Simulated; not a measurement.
# CsI: a single-point run

Aim: a sound single-point run of CsI. The structure is shown as the input types it. The cell is built on a prototype (zincblende) and needn't be the phase found in nature.

Computed with an electronic-structure code (density functional or hybrid calculation with the settings of its input, plane waves (as first typed), unless a step's input says otherwise).

8 further runs of the same task are left out: 1 for a known fault of the program, 7 that didn't finish.

### 1 Starting point

Symmetry: F-43m, No. 216, cubic system. The conventional cell has a = 8.742 Å, b = 8.742 Å, c = 8.742 Å, α = 90.00°, β = 90.00°, γ = 90.00°. Cs (site symmetry -43m) has 4 I at 3.79 Å as nearest neighbours. I (site symmetry -43m) has 4 Cs at 3.79 Å as nearest neighbours.

Structure file:

```
CELL_PARAMETERS angstrom
0.00000 4.37102 4.37102
4.37102 0.00000 4.37102
4.37102 4.37102 0.00000
ATOMIC_POSITIONS crystal
Cs 0.00000 0.00000 0.00000
I 0.25000 0.25000 0.25000
```

### 2 Input and run

Input file input.yaml:

```yaml
crystal:
  lattice:
    - [0.0, 4.371024921, 4.371024921]
    - [4.371024921, 0.0, 4.371024921]
    - [4.371024921, 4.371024921, 0.0]
  atoms:
    - { symbol: Cs, position: [0.0, 0.0, 0.0] }
    - { symbol: I, position: [0.25, 0.25, 0.25] }
kpoints:
  mp_grid: { grid: [4, 4, 4] }
hamiltonian:
  xc: pbe
scf:
  occupations: { method: gaussian, width: 1.5 }
  n_extra_bands: 4
output:
  forces: true
  stress: true
  eigenvalues: true
```

Started as:

```console
$ dft run input.yaml --threads 4 --pin off --max-ram 3686MiB --backend cpu --events-out ev --progress --plain --runs-dir out
```

**Question.** How will this run end, and is anything wrong with its input?

The run converged and reported no error. That alone doesn't make the input a sound one.

Look at the input: scf.occupations.method is gaussian; scf.occupations.width is 1.5. The width is far wider than usual, so occupations near the Fermi level are blurred and the entropy term grows.

To check: delete scf.occupations.width (the default then holds) and set scf.occupations.method to fixed.

Time and hardware: of two timed runs behind this (inputs of 2 atoms), the shorter needed 1.1 s of wall time and the longer 1.2 s, on 4 threads (processor not recorded). Of these: PBE single point, 1.1 s. The program was a development build.
